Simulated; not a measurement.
# Th3Si2 (U3Si2 type): how the settings move a single-point run

Aim: see which settings change the result for Th3Si2 (U3Si2 type), by how much, and at what cost.

Method: reference: DFT PBE, scalar-relativistic, plane waves, PAW.

3 further runs of the same task are left out: 3 that didn't finish.

## (1) The system as given

It takes space group P4/mbm (No. 127, tetragonal). The conventional cell has a = 7.851 Å, b = 7.851 Å, c = 4.151 Å, α = 90.00°, β = 90.00°, γ = 90.00°. Around Th (site symmetry 4/m) lie 4 Si at 3.17 Å and 8 Th at 3.55 Å. Around Th (site symmetry m2m) lie 6 Si at 3.09 to 3.15 Å and 4 Th at 3.55 Å. Around Si (site symmetry m2m) lie 1 Si at 2.51 Å and 8 Th at 3.09 to 3.17 Å.

Coordinates:

```
CELL_PARAMETERS angstrom
7.85103 0.00000 0.00000
0.00000 7.85103 0.00000
0.00000 0.00000 4.15071
ATOMIC_POSITIONS crystal
Th 0.00000 0.00000 0.00000
Th 0.50000 0.50000 0.00000
Th 0.18092 0.68092 0.50000
Th 0.68092 0.81908 0.50000
Th 0.31908 0.18092 0.50000
Th 0.81908 0.31908 0.50000
Si 0.38707 0.88707 0.00000
Si 0.88707 0.61293 0.00000
Si 0.11293 0.38707 0.00000
Si 0.61293 0.11293 0.00000
```

## (2) Reference

File input.yaml:

```yaml
crystal:
  lattice:
    - [7.8510337356, 0.0, 0.0]
    - [0.0, 7.8510337356, 0.0]
    - [0.0, 0.0, 4.1507071592]
  atoms:
    - { symbol: Th, position: [0.0, 0.0, 0.0] }
    - { symbol: Th, position: [0.5, 0.5, 0.0] }
    - { symbol: Th, position: [0.1809218219, 0.6809218219, 0.5] }
    - { symbol: Th, position: [0.6809218219, 0.8190781781, 0.5] }
    - { symbol: Th, position: [0.3190781781, 0.1809218219, 0.5] }
    - { symbol: Th, position: [0.8190781781, 0.3190781781, 0.5] }
    - { symbol: Si, position: [0.3870697007, 0.8870697007, 0.0] }
    - { symbol: Si, position: [0.8870697007, 0.6129302993, 0.0] }
    - { symbol: Si, position: [0.1129302993, 0.3870697007, 0.0] }
    - { symbol: Si, position: [0.6129302993, 0.1129302993, 0.0] }
basis:
  ecutwfc: 420
  ecutrho_ratio: 4
kpoints:
  mp_grid: { grid: [4, 4, 6] }
  band_path:
    path:
      - [[0.0, 0.0, 0.0], [0.0, 0.5, 0.0], [0.5, 0.5, 0.0], [0.0, 0.0, 0.0], [0.0, 0.0, 0.5], [0.0, 0.5, 0.5], [0.5, 0.5, 0.5], [0.0, 0.0, 0.5]]
      - [[0.0, 0.5, 0.0], [0.0, 0.5, 0.5]]
      - [[0.5, 0.5, 0.0], [0.5, 0.5, 0.5]]
    npoints: 10
hamiltonian:
  xc: pbe
scf:
  occupations: { method: gaussian, width: 0.05 }
  n_extra_bands: 41
output:
  forces: true
  stress: true
  eigenvalues: true
  populations: true
  hubbard: { sites: [{ species: Th, l: f }] }
  dos: { projected: true, de: 0.02, nscf_kmesh: { grid: [6, 6, 9] } }
  bader: false
  write_density: true
  write_potential: true
  elf: true
  volumetric_format: npy
```

Started as:

```bash
> dft run input.yaml --threads 4 --pin off --max-ram 6144MiB --backend cpu --events-out ev --progress --plain --runs-dir out
```

Excerpt of the output:

```text
[...]
Basis set: ecut = 420 eV, 4957 PW (Γ), exchange–correlation on 108×108×60 points (8 copies of the dense FFT grid, shifted against one another)
[...]
k-points: 24 of 96
[...]
SCF iter   1: F=—  HF=-81951.838035 eV  |F-HF|=—  |Δ(HF+E_count)|=         —  Δρ=3.54e-3  dr2=2.83e-2  ethr=1.77e-3  ⟨swp⟩=6.0  Hψ=8048  notcnv=0  defer=205
preconditioner: auto → Kerker (q_TF=auto, 2.284 Å⁻¹)  [metal: Δε(μ)=0.025 eV  Ē_g=11.814 eV  σ=0.050 eV  W_gap=0.28  n_scr=50 (ndim 8)  ℏωp=20.2 eV  f_vac=0.000  D(μ)=9.11/eV (n_scr^D=78)]
SCF iter   2: F=—  HF=-81951.834473 eV  |F-HF|=—  |Δ(HF+E_count)|=   3.56e-3  Δρ=2.11e-3  dr2=8.52e-3  ethr=3.22e-5  ⟨swp⟩=2.2  Hψ=3194  notcnv=0  defer=373
[...]
SCF iter   6: F=—  HF=-81951.835268 eV  |F-HF|=—  |Δ(HF+E_count)|=   6.08e-8  Δρ=4.53e-6  dr2=1.29e-7  ethr=1.14e-10  ⟨swp⟩=16.2  Hψ=15476  notcnv=0
SCF iter   7: F=-81951.835268 eV  HF=-81951.835268 eV  |F-HF|=3.35e-9  |Δ(HF+E_count)|=   1.28e-8  Δρ=1.04e-6  dr2=5.00e-9  ethr=1.14e-10  ⟨swp⟩=8.0  Hψ=8574  notcnv=0
[...]
SCF converged after 7 iterations
Free energy (F): -81951.835268 eV
[...]
E sigma→0 (E₀):  -81951.829575 eV
[...]
Fermi energy:    13.877535 eV
[...]
  P = ⅓ Tr σ = 0.0000 GPa (0.000 kbar)
[...]
```

Wall time 52 s (4 threads of an x86-64 CPU, shared host); peak memory 1.6 GiB.

## (3) Changing settings: mp_grid.grid [3, 3, 4]

input.yaml: that of step 2 with these lines changed.

```diff
@@ -20,9 +20,3 @@
 kpoints:
-  mp_grid: { grid: [4, 4, 6] }
-  band_path:
-    path:
-      - [[0.0, 0.0, 0.0], [0.0, 0.5, 0.0], [0.5, 0.5, 0.0], [0.0, 0.0, 0.0], [0.0, 0.0, 0.5], [0.0, 0.5, 0.5], [0.5, 0.5, 0.5], [0.0, 0.0, 0.5]]
-      - [[0.0, 0.5, 0.0], [0.0, 0.5, 0.5]]
-      - [[0.5, 0.5, 0.0], [0.5, 0.5, 0.5]]
-    npoints: 10
+  mp_grid: { grid: [3, 3, 4] }
 hamiltonian:
@@ -31,3 +25,2 @@
   occupations: { method: gaussian, width: 0.05 }
-  n_extra_bands: 41
 output:
@@ -35,7 +28,2 @@
   stress: true
-  eigenvalues: true
-  populations: true
-  hubbard: { sites: [{ species: Th, l: f }] }
-  dos: { projected: true, de: 0.02, nscf_kmesh: { grid: [6, 6, 9] } }
-  bader: false
   write_density: true
```

Started as:

```bash
> dft run input.yaml --threads 4 --pin off --max-ram 6144MiB --backend cpu --events-out ev --progress --plain --runs-dir out
```

Standard output, cut to the lines that bear on the results:

```text
Warning: RAYON_NUM_THREADS=4 ignored (pool sized by the plan → 4); use --threads N
[...]
Pseudopotentials: kind: paw
Pseudopotential: Th, paw, valence charge 12, recommended cutoff 420 eV (normal), Th.paw
Pseudopotential: Si, paw, valence charge 4, recommended cutoff 420 eV (normal), Si.paw
Functional definition: PBE
[...]
Crystal: 10 atoms, lattice volume = 255.844 Å³
Basis set: ecut = 420 eV, 4957 PW (Γ), exchange–correlation on 108×108×60 points (8 copies of the dense FFT grid, shifted against one another)
Bands: 54, of which v1, the nominal top of the filled ones, is band 44 counted from 1 (43 counted from 0)
Symmetry: 16 space group operations
Space group: P4/mbm (ITA 127), of the structure as read, at distance tolerance 6.3e-5 Å
k-points: 9 of 36
[...]
SCF iter   1: F=—  HF=-81951.775360 eV  |F-HF|=—  |Δ(HF+E_count)|=         —  Δρ=3.60e-3  dr2=2.99e-2  ethr=1.77e-3  ⟨swp⟩=6.6  Hψ=2283  notcnv=0
[...]
SCF iter   7: F=-81951.771596 eV  HF=-81951.771596 eV  |F-HF|=7.19e-9  |Δ(HF+E_count)|=   1.71e-8  Δρ=1.08e-6  dr2=9.01e-9  ethr=1.14e-10  ⟨swp⟩=9.1  Hψ=3022  notcnv=0
[...]
SCF converged after 7 iterations
Free energy (F): -81951.771596 eV
[...]
E sigma→0 (E₀):  -81951.766275 eV
Entropy (-TS):   -0.010643 eV (-1.064 meV/atom)
Fermi energy:    13.840729 eV
[...]
--- Forces (eV/Å), atoms counted from 1 ---
  atom   1  Th     0.00000000    -0.00000000    -0.00000000
  atom   2  Th    -0.00000000    -0.00000000     0.00000000
  atom   3  Th     0.00857136     0.00857136     0.00000000
  atom   4  Th     0.00857136    -0.00857136    -0.00000000
  atom   5  Th    -0.00857136     0.00857136     0.00000000
  atom   6  Th    -0.00857136    -0.00857136    -0.00000000
  atom   7  Si    -0.01326128    -0.01326128    -0.00000000
  atom   8  Si    -0.01326128     0.01326128     0.00000000
[...]
--- Stress (GPa, compression-positive) ---
        0.039145       0.000000      -0.000000
        0.000000       0.039145      -0.000000
       -0.000000      -0.000000       0.346336
  P = ⅓ Tr σ = 0.1415 GPa (1.415 kbar)
--- Band table (eV; the first three rows and the last of 9) ---
[...]
```

It took 4.9 s on 4 threads of an x86-64 CPU, shared host; peak memory 0.82 GiB.

Changing the k-point mesh moves the energy by +6.4 meV/atom. The energy is not variational in the mesh, so the sign tells nothing. The variant is not converged in its settings.

## (4) Variant: hubbard.sites [{species: Th, l: f, u_eff: 4.0}], hubbard.double_counting fll, occupations.method methfessel_paxton, occupations.width 0.2

File input.yaml:

```yaml
crystal:
  lattice:
    - [7.8510337356, 0.0, 0.0]
    - [0.0, 7.8510337356, 0.0]
    - [0.0, 0.0, 4.1507071592]
  atoms:
    - { symbol: Th, position: [0.0, 0.0, 0.0] }
    - { symbol: Th, position: [0.5, 0.5, 0.0] }
    - { symbol: Th, position: [0.1809218219, 0.6809218219, 0.5] }
    - { symbol: Th, position: [0.6809218219, 0.8190781781, 0.5] }
    - { symbol: Th, position: [0.3190781781, 0.1809218219, 0.5] }
    - { symbol: Th, position: [0.8190781781, 0.3190781781, 0.5] }
    - { symbol: Si, position: [0.3870697007, 0.8870697007, 0.0] }
    - { symbol: Si, position: [0.8870697007, 0.6129302993, 0.0] }
    - { symbol: Si, position: [0.1129302993, 0.3870697007, 0.0] }
    - { symbol: Si, position: [0.6129302993, 0.1129302993, 0.0] }
basis:
  ecutwfc: 420
  ecutrho_ratio: 4
kpoints:
  mp_grid: { grid: [4, 4, 6] }
hamiltonian:
  xc: pbe
  hubbard: { sites: [{ species: Th, l: f, u_eff: 4.0 }], double_counting: fll }
scf:
  occupations: { method: methfessel_paxton, width: 0.2 }
output:
  forces: true
  stress: true
```

Started as:

```bash
> dft run input.yaml --threads 4 --pin off --max-ram 6144MiB --backend cpu --events-out ev --progress --plain --runs-dir out
```

Standard output, cut to the lines that bear on the results:

```text
Warning: RAYON_NUM_THREADS=4 ignored (pool sized by the plan → 4); use --threads N
Th: projections on atomic orbitals take those of the free atom [Xe 4f14 5d10] 5f0 6s2 6p6 6d2 7s2, of charge +0.00 (hamiltonian.pseudopotentials.projection_atoms); the dataset's partial waves leave at most 9.8e-5 of an orbital's norm unspanned inside its sphere
Si: projections on atomic orbitals take those of the free atom [Ne] 3s2 3p2, of charge +0.00 (hamiltonian.pseudopotentials.projection_atoms); the dataset's partial waves leave at most 6.1e-8 of an orbital's norm unspanned inside its sphere
[...]
[... 4 set-up lines as earlier in the session ...]
[...]
Crystal: 10 atoms, lattice volume = 255.844 Å³
[...]
Entropy (-TS):   -0.015257 eV (-1.526 meV/atom)
Fermi energy:    14.059241 eV
Step filling:    the computed levels leave a gap of 0.0113 eV = 0.1 smearing widths at the electron count; against every level under it full and every level over it empty, smearing changes F+E_penalty+E_count by -8.338 meV and its σ→0 estimate by -4.524 meV
[...]
--- Forces (eV/Å), atoms counted from 1 ---
  atom   1  Th     0.00000000     0.00000000    -0.00000000
  atom   2  Th    -0.00000000     0.00000000     0.00000000
  atom   3  Th    -0.09908365    -0.09908365    -0.00000000
  atom   4  Th    -0.09908365     0.09908365     0.00000000
  atom   5  Th     0.09908365    -0.09908365    -0.00000000
  atom   6  Th     0.09908365     0.09908365     0.00000000
  atom   7  Si     0.09767241     0.09767241    -0.00000000
  atom   8  Si     0.09767241    -0.09767241    -0.00000000
[...]
--- Stress (GPa, compression-positive) ---
        3.540050       0.000000      -0.000000
        0.000000       3.540050       0.000000
       -0.000000       0.000000       3.663859
  P = ⅓ Tr σ = 3.5813 GPa (35.813 kbar)
Occupation matrices written to <dir>
```

Run time: 10 s. Hardware: 4 threads of an x86-64 CPU, shared host; peak memory 1.3 GiB.

Changing the Hubbard U and smearing moves the energy by +378.3 meV/atom (σ→0 values), and the pressure goes from 0.0 to 3.6 GPa and the largest force goes from 0.00 to 0.14 eV/Å. The U term adds an energy of its own, so the shift says nothing about which run is better.

## (5) Variant: chi_scale 0.0

input.yaml: that of step 2 with these lines changed.

```diff
@@ -21,8 +21,2 @@
   mp_grid: { grid: [4, 4, 6] }
-  band_path:
-    path:
-      - [[0.0, 0.0, 0.0], [0.0, 0.5, 0.0], [0.5, 0.5, 0.0], [0.0, 0.0, 0.0], [0.0, 0.0, 0.5], [0.0, 0.5, 0.5], [0.5, 0.5, 0.5], [0.0, 0.0, 0.5]]
-      - [[0.0, 0.5, 0.0], [0.0, 0.5, 0.5]]
-      - [[0.5, 0.5, 0.0], [0.5, 0.5, 0.5]]
-    npoints: 10
 hamiltonian:
@@ -31,3 +25,3 @@
   occupations: { method: gaussian, width: 0.05 }
-  n_extra_bands: 41
+  initial_density: { chi_scale: 0.0 }
 output:
@@ -35,7 +29,2 @@
   stress: true
-  eigenvalues: true
-  populations: true
-  hubbard: { sites: [{ species: Th, l: f }] }
-  dos: { projected: true, de: 0.02, nscf_kmesh: { grid: [6, 6, 9] } }
-  bader: false
   write_density: true
```

Started as:

```bash
> dft run input.yaml --threads 4 --pin off --max-ram 6144MiB --backend cpu --events-out ev --progress --plain --runs-dir out
```

Standard output, cut to the lines that bear on the results:

```text
Warning: RAYON_NUM_THREADS=4 ignored (pool sized by the plan → 4); use --threads N
[...]
[... 4 set-up lines as earlier in the session ...]
[...]
Crystal: 10 atoms, lattice volume = 255.844 Å³
Basis set: ecut = 420 eV, 4957 PW (Γ), exchange–correlation on 108×108×60 points (8 copies of the dense FFT grid, shifted against one another)
Bands: 54, of which v1, the nominal top of the filled ones, is band 44 counted from 1 (43 counted from 0)
[... 2 set-up lines as earlier in the session ...]
k-points: 24 of 96
[...]
SCF iter   1: F=—  HF=-81953.642469 eV  |F-HF|=—  |Δ(HF+E_count)|=         —  Δρ=3.21e-2  dr2=5.52e0  ethr=3.10e-3  ⟨swp⟩=7.0  Hψ=6337  notcnv=0
[...]
SCF converged after 8 iterations
Free energy (F): -81951.835268 eV
[...]
E sigma→0 (E₀):  -81951.829575 eV
Entropy (-TS):   -0.011385 eV (-1.139 meV/atom)
Fermi energy:    13.877520 eV
[...]
--- Forces (eV/Å), atoms counted from 1 ---
  atom   1  Th     0.00000000    -0.00000000    -0.00000000
  atom   2  Th    -0.00000000    -0.00000000    -0.00000000
  atom   3  Th     0.00019049     0.00019049     0.00000000
  atom   4  Th     0.00019049    -0.00019049     0.00000000
  atom   5  Th    -0.00019049     0.00019049    -0.00000000
  atom   6  Th    -0.00019049    -0.00019049    -0.00000000
  atom   7  Si     0.00290811     0.00290811    -0.00000000
  atom   8  Si     0.00290811    -0.00290811    -0.00000000
[...]
--- Stress (GPa, compression-positive) ---
       -0.001163       0.000000      -0.000000
        0.000000      -0.001163       0.000000
       -0.000000       0.000000       0.002435
  P = ⅓ Tr σ = 0.0000 GPa (0.000 kbar)
--- Band table (eV; the first three rows and the last of 24) ---
[...]
```

Wall time 12 s (4 threads of an x86-64 CPU, shared host); peak memory 0.92 GiB.

With the changed start the energy agrees within 0.5 meV/atom.

## (6) Side by side

| run | ending | energy change | pressure (GPa) | gap (eV) | force (eV/Å) | cycles | time |
| --- | --- | --- | --- | --- | --- | --- | --- |
| reference | converged | 0 | 0.0 | 0.00 | 0.00 | 7 | 52 s |
| 1: mp_grid.grid [3, 3, 4] | converged | +6.4 meV/atom | 0.1 | 0.00 | 0.02 | 7 | 4.9 s |
| 2: hubbard.sites [{species: Th, l: f, u_eff: 4.0}], hubbard.double_counting fll, occupations.method methfessel_paxton, occupations.width 0.2 | converged | +378.3 meV/atom (σ→0) (U changed: no physical gain or loss) | 3.6 | 0.00 | 0.14 | 7 | 10 s |
| 3: chi_scale 0.0 | converged | 0.0 meV/atom | 0.0 | 0.00 | 0.00 | 8 | 12 s |

Times don't compare one to one where runs were asked for different outputs or read a saved state (see the inputs); cycles may leave out searches for a lower state.

Residual by cycle in the longest SCF loop of each run; runs are numbered as in the table. The quantity is the density residual dr2, in eV.

| cycle | reference | run 1 | run 2 | run 3 |
| --- | --- | --- | --- | --- |
| 1 | 0.0283 | 0.0299 | 4.24 | 5.52 |
| 2 | 0.00852 | 0.0088 | 1.54 | 1.61 |
| 3 | 3.6e-4 | 4.9e-4 | 0.0133 | 0.0148 |
| 4 | 1.8e-5 | 1.7e-5 | 5.7e-4 | 0.00105 |
| 5 | 1.1e-6 | 1.1e-6 | 2.0e-5 | 2.3e-5 |
| 6 | 1.3e-7 | 1.6e-7 | 9.4e-7 | 1.5e-6 |
| 7 | 5.0e-9 | 9.0e-9 | 5.9e-8 | 1.0e-7 |
| 8 | - | - | - | 5.2e-9 |

Of the converged runs whose energies compare with the reference's, «mp_grid.grid [3, 3, 4]» moves the energy most (+6.4 meV/atom). A changed U is a change of model: its shifts are not errors of convergence.
